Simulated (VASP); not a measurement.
# GeSe in VASP: one cell, several levels of theory, part 2 of 2

The system is GeSe built on the rocksalt prototype, a generated structure that needn't be the ground state.

VASP 6.6.1, plane waves, PAW.

## (3) Single point with r2SCAN

File INCAR:

```
ENCUT = 520.000000
SIGMA = 0.020000
EDIFF = 1.00e-07
ALGO = Normal
METAGGA = R2SCAN
PREC = Accurate
IBRION = -1
ISIF = 2
ISMEAR = -1
NBANDS = 17
NELM = 120
NSW = 0
LASPH = .TRUE.
LCHARG = .FALSE.
LWAVE = .FALSE.
LREAL = .FALSE.
```

File KPOINTS:

```
KPOINTS created by Atomic Simulation Environment
0
Gamma
8 8 8
0 0 0
```

File KPOINTS_OPT:

```
special points
7
Reciprocal
0.0000000000 0.0000000000 0.0000000000 1
0.5000000000 0.0000000000 0.5000000000 1
0.6250000000 0.2500000000 0.6250000000 1
0.3750000000 0.3750000000 0.7500000000 1
0.5000000000 0.5000000000 0.5000000000 1
0.5000000000 0.2500000000 0.7500000000 1
-0.0092770000 -0.0050460000 0.4952800000 1
```

File POSCAR:

```
Ge Se
 1.0000000000000000
     0.0000000000000000    2.8389994711000002    2.8389994711000002
     2.8389994711000002    0.0000000000000000    2.8389994711000002
     2.8389994711000002    2.8389994711000002    0.0000000000000000
 Ge  Se
   1   1
Cartesian
  0.0000000000000000  0.0000000000000000  0.0000000000000000
  2.8389994711000002  2.8389994711000002  2.8389994711000002
```

Run with:

```bash
$ mpirun -np 1 vasp_std
```

Printed to the terminal (iteration lines stand in OSZICAR):

```text
POSCAR found type information on POSCAR GeSe
 POSCAR found :  2 types and       2 ions
 -----------------------------------------------------------------------------
|                                                                             |
|                                                                             |
|     You enforced a specific xc type in the INCAR file but a different       |
|     I HOPE YOU KNOW WHAT YOU ARE DOING!                                     |
|                                                                             |
 -----------------------------------------------------------------------------

 LDA part: xc-table for (None), standard interpolation
 POSCAR, INCAR and KPOINTS ok, starting setup
 FFT: planning ... GRIDC
 FFT: planning ... GRID_SOFT
 FFT: planning ... GRID
 WAVECAR not read
 entering main loop
 Start KPOINTS_OPT (optional k-point list driver)
k-point batch [1-7\7]
```

OSZICAR:

```text
N       E                     dE             d eps       ncg     rms          rms(c)
DAV:   1     0.958235643300E+02    0.95824E+02   -0.10694E+04  1116   0.245E+03
DAV:   2    -0.161081486961E+02   -0.11193E+03   -0.10736E+03  1099   0.467E+02
DAV:   3    -0.307588356810E+02   -0.14651E+02   -0.14516E+02  1173   0.103E+02
DAV:   4    -0.311385966844E+02   -0.37976E+00   -0.37957E+00  1222   0.168E+01
DAV:   5    -0.311435282889E+02   -0.49316E-02   -0.49313E-02  1201   0.228E+00    0.326E+00
DAV:   6    -0.284404681084E+02    0.27031E+01   -0.56390E-01  1137   0.948E+00    0.224E+00
DAV:   7    -0.284459784306E+02   -0.55103E-02   -0.95203E-02  1255   0.260E+00    0.909E-01
DAV:   8    -0.284502523779E+02   -0.42739E-02   -0.67688E-03  1299   0.962E-01    0.229E-01
DAV:   9    -0.284509252907E+02   -0.67291E-03   -0.98231E-04  1181   0.238E-01    0.900E-02
DAV:  10    -0.284509322791E+02   -0.69884E-05   -0.19178E-04  1385   0.216E-01    0.207E-02
DAV:  11    -0.284509484751E+02   -0.16196E-04   -0.18318E-05  1161   0.374E-02    0.198E-02
DAV:  12    -0.284509450417E+02    0.34334E-05   -0.18529E-05  1331   0.705E-02    0.686E-04
DAV:  13    -0.284509451521E+02   -0.11043E-06   -0.48940E-07  1091   0.617E-03    0.553E-04
DAV:  14    -0.284509450423E+02    0.10986E-06   -0.37305E-08   705   0.212E-03    0.308E-04
DAV:  15    -0.284509450445E+02   -0.21987E-08   -0.72549E-09   559   0.660E-04
   1 F= -.28450945E+02 E0= -.28450859E+02  d E =-.172501E-03
       N       E                     dE             ncg
DAV:   1     0.602700765222E+02   -0.47638E+04      273
DAV:   2    -0.763097578292E+03   -0.82337E+03      278
DAV:   3    -0.866588944565E+03   -0.10349E+03      272
DAV:   4    -0.869444875470E+03   -0.28559E+01      319
DAV:   5    -0.869483718017E+03   -0.38843E-01      291
DAV:   6    -0.869484682816E+03   -0.96480E-03      327
DAV:   7    -0.869484716345E+03   -0.33529E-04      308
DAV:   8    -0.869484717485E+03   -0.11403E-05      311
DAV:   9    -0.869484717534E+03   -0.48808E-07      250
```

Parts of OUTCAR:

```text
k-points           NKPTS =     29   k-points in BZ     NKDIM =     29   number of bands    NBANDS=     17

   NELECT =      20.0000    total number of electrons

   dimension x,y,z NGX =    30 NGY =   30 NGZ =   30
   dimension x,y,z NGXF=    60 NGYF=   60 NGZF=   60

  energy-cutoff  :      520.00
  volume of cell :       45.76
      direct lattice vectors                 reciprocal lattice vectors
     0.000000000  2.838999471  2.838999471    -0.176118384  0.176118384  0.176118384
     2.838999471  0.000000000  2.838999471     0.176118384 -0.176118384  0.176118384
     2.838999471  2.838999471  0.000000000     0.176118384  0.176118384 -0.176118384

 k-points in reciprocal lattice and weights: KPOINTS created by Atomic Simulation Env
   0.00000000  0.00000000  0.00000000       0.002
   0.12500000  0.00000000  0.00000000       0.016
   0.25000000  0.00000000  0.00000000       0.016
   0.37500000  0.00000000  0.00000000       0.016
   0.50000000  0.00000000  0.00000000       0.008
   0.12500000  0.12500000  0.00000000       0.012
   0.25000000  0.12500000  0.00000000       0.047
   0.37500000  0.12500000  0.00000000       0.047
[... 21 more k-points ...]

 E-fermi :   4.9756

 k-point     1 :       0.0000    0.0000    0.0000
  band No.  band energies     occupation
      1     -21.1724      2.00000
      2     -21.1724      2.00000
      3     -21.1667      2.00000
      4     -21.1667      2.00000
      5     -21.1667      2.00000
      6     -10.5661      2.00000
      7      -0.9021      2.00000
      8       2.3054      2.00000
      9       2.3054      2.00000
     10       2.3054      2.00000
     11       8.9455      0.00000
     12       8.9455      0.00000
     13       8.9455      0.00000
     14      11.2644      0.00000
     15      11.2644      0.00000
     16      11.2644      0.00000
     17      13.5357      0.00000

 k-point     2 :       0.1250    0.0000    0.0000
  band No.  band energies     occupation
      1     -21.1727      2.00000
      2     -21.1727      2.00000
      3     -21.1665      2.00000
      4     -21.1662      2.00000
      5     -21.1662      2.00000
      6     -10.4120      2.00000
      7      -1.6666      2.00000
      8       2.3216      2.00000
      9       2.3216      2.00000
     10       2.8303      2.00000
     11       8.1534      0.00000
     12       8.1534      0.00000
     13       8.2326      0.00000
     14      11.2713      0.00000
     15      11.6795      0.00000
     16      11.6795      0.00000
     17      14.7196      0.00000

 k-point     3 :       0.2500    0.0000    0.0000
  band No.  band energies     occupation
      1     -21.1736      2.00000
      2     -21.1735      2.00000
      3     -21.1662      2.00000
      4     -21.1648      2.00000
      5     -21.1648      2.00000
      6      -9.9820      2.00000
      7      -3.1009      2.00000
      8       2.3890      2.00000
      9       2.3890      2.00000
     10       3.6330      2.00000
     11       6.8574      0.00000
     12       6.8574      0.00000
     13       6.9747      0.00000
     14      11.7935      0.00000
     15      12.8414      0.00000
     16      12.8414      0.00000
     17      17.2343      0.00000

 k-point     4 :       0.3750    0.0000    0.0000
  band No.  band energies     occupation
      1     -21.1745      2.00000
      2     -21.1745      2.00000
      3     -21.1659      2.00000
      4     -21.1633      2.00000
      5     -21.1633      2.00000
      6      -9.4169      2.00000
      7      -4.4047      2.00000
      8       2.5125      2.00000
      9       2.5125      2.00000
     10       4.2961      2.00000
     11       5.8489      0.00000
     12       5.8564      0.00000
     13       5.8564      0.00000
     14      13.1727      0.00000
     15      14.6546      0.00000
     16      14.6546      0.00000
     17      17.6109      0.00000

 k-point     5 :       0.5000    0.0000    0.0000
  band No.  band energies     occupation
      1     -21.1750      2.00000
      2     -21.1749      2.00000
      3     -21.1657      2.00000
      4     -21.1627      2.00000
      5     -21.1626      2.00000
      6      -9.1071      2.00000
      7      -4.9785      2.00000
      8       2.5893      2.00000
      9       2.5894      2.00000
     10       4.9264      1.84226
     11       5.0247      0.15774
     12       5.4699      0.00000
     13       5.4699      0.00000
     14      14.7227      0.00000
     15      16.0029      0.00000
     16      16.6972      0.00000
     17      16.6972      0.00000

 k-point     6 :       0.1250    0.1250    0.0000
  band No.  band energies     occupation
      1     -21.1735      2.00000
      2     -21.1720      2.00000
      3     -21.1670      2.00000
      4     -21.1658      2.00000
      5     -21.1658      2.00000
      6     -10.3617      2.00000
      7      -1.7374      2.00000
      8       1.9656      2.00000
      9       1.9656      2.00000
     10       3.5001      2.00000
     11       6.7034      0.00000
     12       9.0168      0.00000
     13       9.0168      0.00000
     14      10.3745      0.00000
     15      12.3296      0.00000
     16      12.3296      0.00000
     17      13.7756      0.00000

 k-point     7 :       0.2500    0.1250    0.0000
  band No.  band energies     occupation
      1     -21.1748      2.00000
      2     -21.1721      2.00000
      3     -21.1669      2.00000
      4     -21.1648      2.00000
      5     -21.1645      2.00000
      6     -10.0262      2.00000
      7      -2.7095      2.00000
      8       1.7540      2.00000
      9       1.8874      2.00000
     10       3.7792      2.00000
     11       5.9402      0.00000
     12       8.4086      0.00000
     13       8.4796      0.00000
     14      10.3234      0.00000
     15      13.3517      0.00000
     16      13.5505      0.00000
     17      15.2047      0.00000

[... the tables of k-points 8 to 29 left out ...]

  Total       -0.5096671     -0.5096671     -0.5096671      0.0000000      0.0000000      0.0000000
  in kB      -17.8431395    -17.8431395    -17.8431395      0.0000000      0.0000000      0.0000000
  external PRESSURE =     -17.8431395 kB  Pullay stress =       0.0000000 kB

 POSITION                                       TOTAL-FORCE (eV/Angst)
 -----------------------------------------------------------------------------------
      0.00000      0.00000      0.00000        -0.000000      0.000000      0.000000
      2.83900      2.83900      2.83900         0.000000     -0.000000     -0.000000
 -----------------------------------------------------------------------------------
    total drift:                               -0.000000      0.000000      0.000000

  FREE ENERGIE OF THE ION-ELECTRON SYSTEM (eV)
  ---------------------------------------------------
  free  energy   TOTEN  =       -28.4509450445 eV

  energy  without entropy=      -28.4507725439  energy(sigma->0) =      -28.45085879
```

Hardware: 1 MPI rank of Intel Xeon Platinum 8488C, shared host.

The levels at the points of KPOINTS_OPT are read from vasprun.xml.

Levels at the named points, in eV from the top of band v (v: the last filled band by count, c: the next):

```csv
point,v−1,v,c,c+1
Γ,-2.62,-2.62,4.02,4.02
X,-4.43,-4.43,3.16,5.58
U,-3.88,-3.26,3.42,3.63
K,-3.88,-3.26,3.42,3.63
L,-2.34,0.00,0.10,0.54
W,-5.71,-1.19,1.05,5.63
```

The r2SCAN gap is 0.10 eV, direct at L. The pressure is -1.78 GPa; the forces vanish within 0.01 eV/Å.

## (4) Summary

What follows sums up all 2 parts.

| level | gap (eV) | pressure (GPa) | unnamed code: gap (eV) | unnamed code: pressure (GPa) |
| --- | --- | --- | --- | --- |
| PBE | 0.00 | -0.43 | 0.00 | -0.47 |
| r2SCAN | 0.10 | -1.78 | 0.10 | -1.72 |

In words: The gap spans 0.00 eV (PBE) to 0.10 eV (r2SCAN). At this one volume the pressure spans -1.8 GPa (r2SCAN) to -0.4 GPa (PBE): PBE wants the largest cell and r2SCAN the smallest. The two programs agree on the gap within 0.01 eV, far less than the spread between functionals. Datasets and cutoffs are each program's own. VASP's cell holds 20 valence electrons and the unnamed code's 30.

Wall time of the runs with 2 atoms in the input: PBE single point, 24 s; r2SCAN single point, 77 s. They ran on one MPI rank of Intel Xeon Platinum 8488C. Each time covers all that its run computed. The machines were shared with other jobs, which can slow a run.
